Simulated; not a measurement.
**AlGaP2: the band gap up the ladder of functionals**

The task here is to estimate one member of a computed series from the others.

Program: an electronic-structure code. PAW datasets, plane waves. (Calculated; spin-unpolarised; the phase may be known or hypothetical.)

### The cell

The cell was relaxed beforehand with r2SCAN.

The symmetry is P-4m2 (No. 115, tetragonal); a = 3.867 Å, c = 10.918 Å in the conventional setting, 20.41 Å³ an atom. Near Al stand 4 P at 2.37 Å; near P stand 4 Al at 2.37 Å; near P stand 2 Ga at 2.37 Å and 2 Al at 2.37 Å; near Ga stand 4 P at 2.36–2.37 Å; near P stand 4 Ga at 2.36 Å.

The structure in full:

```
Al P Ga
1.0
     3.86733    0.00000    0.00000
     0.00000    3.86733    0.00000
     0.00000    0.00000   10.91822
Al P Ga
2 4 2
Direct
  0.50000 0.00000 0.87445
  0.00000 0.50000 0.12555
  0.50000 0.50000 0.00000
  0.00000 0.00000 0.25057
  0.50000 0.50000 0.50000
  0.00000 0.00000 0.74943
  0.50000 0.00000 0.37558
  0.00000 0.50000 0.62442
```

The first run:

File input.yaml:

```yaml
crystal:
  lattice:
    - [3.86733375, 0.0, 0.0]
    - [0.0, 3.86733375, 0.0]
    - [0.0, 0.0, 10.9182176981]
  atoms:
    - { symbol: Al, position: [0.5, 0.0, 0.8744544416] }
    - { symbol: P, position: [0.5, 0.5, 0.0] }
    - { symbol: Al, position: [0.0, 0.5, 0.1255455584] }
    - { symbol: P, position: [0.0, 0.0, 0.2505699479] }
    - { symbol: Ga, position: [0.5, 0.0, 0.3755828053] }
    - { symbol: P, position: [0.5, 0.5, 0.5] }
    - { symbol: Ga, position: [0.0, 0.5, 0.6244171947] }
    - { symbol: P, position: [0.0, 0.0, 0.7494300521] }
kpoints:
  mp_grid: { grid: [6, 6, 2] }
  band_path:
    path:
      - [[0.0, 0.0, 0.0], [0.0, 0.5, 0.0], [0.5, 0.5, 2.384924322165e-33], [0.0, 0.0, 0.0], [-2.818421652677e-51, 0.0, 0.5], [-2.818421652677e-51, 0.5, 0.5], [0.5, 0.5, 0.5], [-2.818421652677e-51, 0.0, 0.5]]
      - [[0.0, 0.5, 0.0], [-2.818421652677e-51, 0.5, 0.5]]
      - [[0.5, 0.5, 2.384924322165e-33], [0.5, 0.5, 0.5]]
    npoints: 10
hamiltonian:
  xc: pbe
scf:
  occupations: { method: fermi_dirac, width: 0.02 }
  n_extra_bands: 6
output:
  forces: true
  stress: true
  eigenvalues: true
```

The run is started by

```bash
dft run input.yaml --threads 2 --pin off --max-ram 29491MiB --backend cpu --events-out ev --progress --plain --runs-dir out
```

Among the steps run: PBE band path; r2SCAN; HSE06; PBE+SOC; PBE0 at the same geometry.

One table of the session follows, with a row left open; its other results are not shown here.

```
  level  gap (eV)
    PBE         ?
 r2SCAN      1.87
  HSE06      2.23
PBE+SOC      1.55
   PBE0      2.89
```

Q: Estimate the row for PBE from the others.

**Answer.** gap (eV): 1.58. In the column «gap (eV)» it lies between PBE+SOC (1.55) and r2SCAN (1.87).

Meshes: PBE 6×6×2, r2SCAN 6×6×2, HSE06 4×4×2, PBE+SOC 6×6×2, PBE0 4×4×2

In words: The gap runs from 1.55 eV (PBE+SOC) to 2.89 eV (PBE0). Against HSE06, PBE is short by 0.65 eV, at 71 % of it, and r2SCAN 84 %. PBE0 lies 0.66 eV above HSE06, which differs from it by screening the long-range exchange.

To keep in mind: Warnings in the runs' records: stress scf threshold loose, stress exchange threshold loose.

Run times: 5 timed runs behind this (inputs of 8 atoms) needed 9.2 to 40 s of wall time each (median 14 s), on 2 threads of AMD EPYC 7R13 (Zen 3), plus one NVIDIA H100 GPU for 3 of the runs. For example: r2SCAN single point, 9.2 s on 2 threads; PBE band structure, 11 s on 2 threads; PBE0 single point, 37 s on one NVIDIA H100 GPU, with 2 threads; HSE06 single point, 40 s on one NVIDIA H100 GPU, with 2 threads. Each time covers all that its run computed. The hosts were shared, so the times are rough. The program was a development build.
